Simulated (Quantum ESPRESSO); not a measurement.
# ordered ZnS(1-x)Se(x) in the cubic cell, stepped through the share x of Se, part 2 of 7

Wanted: a table for ordered ZnS(1-x)Se(x) in the cubic cell against the share x of Se, and what can be fitted to it.

Quantum ESPRESSO 7.5; plane-wave DFT, LDA, GBRV ultrasoft pseudopotentials.

So far. Step 2 (Relaxing cell and ions, 0):  The last row is no step: it is a fresh SCF in the final cell with a new plane-wave basis, +9 meV from the row before.

### Step 3. SCF with pw.x, 0

The self-consistent run of this member.

m0.scf.in reads:

```
&control
  prefix = 'm0.scf'
  outdir = './out'
  pseudo_dir = './pseudo'
  calculation = 'scf'
  tprnfor = .true.
/
&system
  ibrav = 0
  nat = 8
  ntyp = 2
  ecutwfc = 40
  ecutrho = 200
  occupations = 'fixed'
  nbnd = 56
/
&electrons
  conv_thr = 1e-09
  mixing_beta = 0.6
  electron_maxstep = 120
/
ATOMIC_SPECIES
  Zn  65.3800  zn_lda_v1.uspp.F.UPF
  S   32.0600  s_lda_v1.4.uspp.F.UPF
CELL_PARAMETERS angstrom
  5.29480130700000 0.00000000000000 0.00000000000000
  0.00000000000000 5.29480130700000 0.00000000000000
  0.00000000000000 0.00000000000000 5.29480130700000
ATOMIC_POSITIONS crystal
  Zn  0.000000000000 0.000000000000 0.000000000000
  Zn  0.500000000000 0.500000000000 0.000000000000
  Zn  0.500000000000 0.000000000000 0.500000000000
  Zn  0.000000000000 0.500000000000 0.500000000000
  S   0.249999981400 0.249999981400 0.249999981400
  S   0.750000018600 0.750000018600 0.249999981400
  S   0.750000018600 0.249999981400 0.750000018600
  S   0.249999981400 0.750000018600 0.750000018600
K_POINTS automatic
  6 6 6 0 0 0
```

On the command line:

```console
OMP_NUM_THREADS=1 mpirun -n 4 pw.x -nk 4 -in m0.scf.in > m0.scf.out
```

Log:

```text
[banner, memory and clock lines left out]
Program PWSCF v.7.5 starts
[citation notice left out]

[...]
Message from routine setup:
[...]
bravais-lattice index     =            0
     lattice parameter (alat)  =      10.0057  a.u.
     unit-cell volume          =    1001.7183 (a.u.)^3
     number of atoms/cell      =            8
     number of atomic types    =            2
     number of electrons       =       104.00
     number of Kohn-Sham states=           56
     kinetic-energy cutoff     =      40.0000  Ry
     charge density cutoff     =     200.0000  Ry
     scf convergence threshold =      1.0E-09
     mixing beta               =       0.6000
     number of iterations used =            8  plain     mixing
     Exchange-correlation=  SLA  PZ   NOGX NOGC
                           (   1   1   0   0   0   0   0)

[...]
PseudoPot. # 1 for Zn read from file:
     ./pseudo/zn_lda_v1.uspp.F.UPF
     Pseudo is Ultrasoft, Zval = 20.0
     Generated by new atomic code, or converted to UPF format
     Using radial grid of  943 points,  6 beta functions with:
                l(1) =   0
                l(2) =   0
                l(3) =   1
                l(4) =   1
                l(5) =   2
                l(6) =   2
     Q(r) pseudized with  8 coefficients,  rinner =    1.100   1.100   1.100
                                                       1.100   1.100

     PseudoPot. # 2 for S  read from file:
     ./pseudo/s_lda_v1.4.uspp.F.UPF
     Pseudo is Ultrasoft + core correction, Zval =  6.0
     Generated by new atomic code, or converted to UPF format
     Using radial grid of  907 points,  6 beta functions with:
                l(1) =   0
                l(2) =   0
                l(3) =   1
                l(4) =   1
                l(5) =   2
                l(6) =   2
     Q(r) pseudized with  8 coefficients,  rinner =    1.300   1.300   1.300
                                                       1.300   1.300

     atomic species   valence    mass     pseudopotential
     Zn               20.00    65.38000     Zn( 1.00)
     S                 6.00    32.06000     S ( 1.00)

     24 Sym. Ops. (no inversion) found

[...]
number of k points=    20
[...]
Dense  grid:    47937 G-vectors     FFT dimensions: (  45,  45,  45)

     Smooth grid:    34265 G-vectors     FFT dimensions: (  45,  45,  45)

     Initial potential from superposition of free atoms

     starting charge     103.9994, renormalised to     104.0000
     Starting wfcs are   68 randomized atomic wfcs

     per-process dynamical memory:    72.7 Mb

     Self-consistent Calculation

     iteration #  1     ecut=    40.00 Ry     beta= 0.60
     Davidson diagonalization with overlap
     ethr =  1.00E-02,  avg # of iterations =  2.9

     Threshold (ethr) on eigenvalues was too large:
     Diagonalizing with lowered threshold

     Davidson diagonalization with overlap
     ethr =  3.77E-04,  avg # of iterations =  2.8

     total energy              =   -1941.65142106 Ry
     estimated scf accuracy    <       0.39772240 Ry

     iteration #  2     ecut=    40.00 Ry     beta= 0.60
[...]
total energy              =   -1941.76265068 Ry
     estimated scf accuracy    <       0.19574029 Ry

     iteration #  3     ecut=    40.00 Ry     beta= 0.60
[...]
total energy              =   -1941.80186297 Ry
     estimated scf accuracy    <       0.00702909 Ry

     iteration #  4     ecut=    40.00 Ry     beta= 0.60
[...]
total energy              =   -1941.80329790 Ry
     estimated scf accuracy    <       0.00082179 Ry

     iteration #  5     ecut=    40.00 Ry     beta= 0.60
[...]
total energy              =   -1941.80335995 Ry
     estimated scf accuracy    <       0.00003139 Ry

     iteration #  6     ecut=    40.00 Ry     beta= 0.60
[...]
total energy              =   -1941.80337879 Ry
     estimated scf accuracy    <       0.00000400 Ry

[...]
iteration #  9     ecut=    40.00 Ry     beta= 0.60
[...]
total energy              =   -1941.80338081 Ry
     estimated scf accuracy    <          7.4E-09 Ry

     iteration # 10     ecut=    40.00 Ry     beta= 0.60
[...]
total energy              =   -1941.80338084 Ry
     estimated scf accuracy    <       0.00000002 Ry

     iteration # 11     ecut=    40.00 Ry     beta= 0.60
[...]
total energy              =   -1941.80338083 Ry
     estimated scf accuracy    <          8.1E-09 Ry

     iteration # 12     ecut=    40.00 Ry     beta= 0.60
[...]
End of self-consistent calculation

          k = 0.0000 0.0000 0.0000 (  4337 PWs)   bands (ev):

  -116.9553-116.9553-116.9553-116.9553 -71.5881 -71.5881 -71.5881 -71.5881
   -71.5881 -71.5881 -71.5881 -71.5881 -71.5881 -71.5880 -71.5880 -71.5880
    -6.2219  -4.7847  -4.7847  -4.7847   0.5347   0.5347   0.5347   0.6182
     0.6182   0.6182   1.0049   1.0049   1.0049   1.0049   1.0049   1.0049
     1.1783   1.1783   1.2667   1.2667   1.2667   1.4199   1.4199   1.4199
     2.4438   2.4438   2.4438   4.8746   4.8746   4.8746   4.8746   4.8746
     4.8746   7.3593   7.3593   7.3593   9.4807  10.4072  10.4072  10.4072

          k = 0.0000 0.0000 0.1667 (  4284 PWs)   bands (ev):

  -116.9553-116.9553-116.9553-116.9553 -71.5881 -71.5881 -71.5881 -71.5881
   -71.5881 -71.5881 -71.5881 -71.5881 -71.5881 -71.5880 -71.5880 -71.5880
    -6.1421  -4.9027  -4.7829  -4.7829   0.5298   0.5828   0.5828   0.6046
     0.6376   0.6376   0.9699   0.9699   0.9823   0.9823   1.0116   1.0116
     1.1688   1.1842   1.2520   1.2520   1.2607   1.2860   1.4785   1.4785
     2.4292   2.4292   2.8349   4.7046   4.7046   4.7301   4.7301   5.0135
     5.0135   6.7429   7.1359   7.1359  10.1576  10.5441  10.8521  10.8521

[...]
highest occupied, lowest unoccupied level (ev):     7.3593    9.4807

!    total energy              =   -1941.80338083 Ry
     estimated scf accuracy    <          7.5E-12 Ry

     The total energy is the sum of the following terms:
     one-electron contribution =   -1788.36226435 Ry
     hartree contribution      =     922.76782230 Ry
     xc contribution           =    -200.12464164 Ry
     ewald contribution        =    -876.08429715 Ry

     convergence has been achieved in  12 iterations

     Forces acting on atoms (cartesian axes, Ry/au):

     atom    1 type  1   force =     0.00000000    0.00000000    0.00000000
     atom    2 type  1   force =     0.00000000    0.00000000    0.00000000
     atom    3 type  1   force =     0.00000000    0.00000000    0.00000000
     atom    4 type  1   force =     0.00000000    0.00000000    0.00000000
     atom    5 type  2   force =     0.00000214    0.00000214    0.00000214
     atom    6 type  2   force =    -0.00000214   -0.00000214    0.00000214
     atom    7 type  2   force =    -0.00000214    0.00000214   -0.00000214
     atom    8 type  2   force =     0.00000214   -0.00000214   -0.00000214

     Total force =     0.000007     Total SCF correction =     0.000000

[...]
```

It took 44 s on 4 MPI ranks of Arm Neoverse V1, shared host; peak memory 0.57 GiB; 2.9 min of CPU time.

Numbers from this step:

* free energy: -26419.5809 eV
* conduction bottom, on the run's zero: 9.481 eV
* gap by band count: 2.121 eV

(Continued in part 3 of 7.)

[Logs are printed without paths, hosts, clocks, repeated set-up lines and the standing remarks that a program may print on its own settings, such as how far it seeks lower states.]

[Hosts, paths, dates, database ids (printed as entryN), source tags and the programs' standing remarks are cut or masked in the printed files.]

[Maps of the electrostatic potential energy from the unnamed code leave out the sawtooth potential of an applied field or a dipole correction, so their vacuum need not be flat; planar profiles and work functions include it.]
